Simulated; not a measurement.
## La3Ga on several prototypes: a ranking of structure types by relaxed energy

Run with an electronic-structure code through its Python package.

`prototypes_la3ga.py`:
```python
import warnings

import dft as az
import numpy as np
import spglib
from tabulate import tabulate


def cu3au(first, second, a):
    return (
        az.Lattice.cubic(a)
        .space_group(221)
        .atom(first, (0, 0, 0))
        .atom(second, (0, 0.5, 0.5))
    )


def reo3(first, second, a):
    return (
        az.Lattice.cubic(a)
        .space_group(221)
        .atom(first, (0, 0, 0))
        .atom(second, (0.5, 0, 0))
    )


def fe3al(a_site, b_site, a):
    return (
        az.Lattice.fcc(a)
        .space_group(225)
        .atom(a_site, (0, 0, 0))
        .atom(b_site, (0.5, 0.5, 0.5))
        .atom(b_site, (0.25, 0.25, 0.25))
        .primitive()
    )


def solve(name, crystal, relax=True):
    calc = (
        crystal.calculation()
        .functional('pbesol')
        .basis(18 * az.Ha)
        .kpoints(spacing=0.27)
        .occupations('fermi_dirac', width=0.1)
        .stress()
        .band_table()
    )
    if relax:
        calc = calc.relax(force_tolerance=0.03, max_steps=60, cell=True)
    return calc.run(threads=1)

def bulk_modulus(name, outcome, step=0.01):
    # B = -V dP/dV from the pressures of two uniformly scaled cells, atoms held at their fractions
    pressure = []
    for factor in (1 - step, 1.0, 1 + step):
        cell = az.Crystal(lattice=az.Lattice.of(outcome.lattice.cell_ang * factor ** (1 / 3)))
        for site in outcome.report['lattice']['sites']:
            cell = cell.atom(site['symbol'], site['position_frac'])
        pressure.append(np.trace(solve(name, cell, relax=False).report['stress_gpa']) / 3)
    slope, bend = (pressure[0] - pressure[2]) / (2 * step), abs(pressure[0] + pressure[2] - 2 * pressure[1])
    # a jump of mesh or basis between the cells shows as a kink: no modulus then
    return float(slope) if bend < 12 * step**2 * abs(slope) + 0.15 and abs(pressure[1]) < 1.5 else float('nan')


def volume_per_atom(outcome):
    return abs(np.linalg.det(outcome.lattice.cell_ang)) / len(outcome.lattice.sites)


def space_group(outcome):
    sites = outcome.report['lattice']['sites']
    kinds = sorted({site['symbol'] for site in sites})
    cell = (outcome.lattice.cell_ang, [site['position_frac'] for site in sites], [kinds.index(site['symbol']) for site in sites])
    return spglib.get_spacegroup(cell, symprec=0.01)


def pressure_gpa(outcome):
    return float(np.trace(outcome.report['stress_gpa']) / 3)

warnings.simplefilter('ignore', az.DeckWarning)

phases = {}
phases['Cu3Au'] = cu3au('Ga', 'La', 4.93)
phases['ReO3'] = reo3('Ga', 'La', 5.38)
phases['Fe3Al'] = fe3al('Ga', 'La', 7.83)

done = {}
for name, crystal in phases.items():
    try:
        done[name] = solve(name, crystal)
    except az.NonConvergedError as error:
        print(name, 'did not converge:', str(error)[:120])

energy = {name: o.report['energy_sigma0_ev'] / len(o.lattice.sites) for name, o in done.items()}
lowest = min(energy.values())
rows = [(name, len(o.lattice.sites), 1000 * (energy[name] - lowest), volume_per_atom(o), space_group(o), pressure_gpa(o), bulk_modulus(name, o)) for name, o in done.items()]
rows.sort(key=lambda row: row[2])
print(tabulate(rows, headers=['phase', 'atoms', 'dE (meV/atom)', 'V (A^3/atom)', 'space group', 'P (GPa)', 'B (GPa)'], floatfmt='.4f', tablefmt='psql'))
print('lowest in energy:', rows[0][0])
```

```console
$ python prototypes_la3ga.py
+---------+---------+-----------------+----------------+---------------+-----------+-----------+
| phase   |   atoms |   dE (meV/atom) |   V (A^3/atom) | space group   |   P (GPa) |   B (GPa) |
|---------+---------+-----------------+----------------+---------------+-----------+-----------|
| Cu3Au   |       4 |          0.0000 |        28.3311 | Pm-3m (221)   |   -0.0198 |   44.9396 |
| Fe3Al   |       4 |        160.5107 |        27.7238 | Fm-3m (225)   |   -0.0050 |   37.1404 |
| ReO3    |       4 |        798.8544 |        48.8058 | Pm-3m (221)   |    0.0016 |   28.0587 |
+---------+---------+-----------------+----------------+---------------+-----------+-----------+
lowest in energy: Cu3Au
```

What to keep in mind:
- For the metals among these phases the mesh is modest: differences between phases can be off by up to 40 meV an atom.
- Pressure is positive in compression.
- The cells are built on prototypes, so most aren't the phase found in nature. Rows bear the name of their start, and a relaxation keeps or raises the symmetry. Differences under about 40 meV an atom lie within the error of mesh and functional.
- Timing: 84 s on 1 thread of Intel(R) Xeon(R) Platinum 8375C CPU @ 2.90GHz (Ice Lake) (shared host), peak memory 0.62 GiB.

(Lines on the test bed's own set-up are left out of the output.)
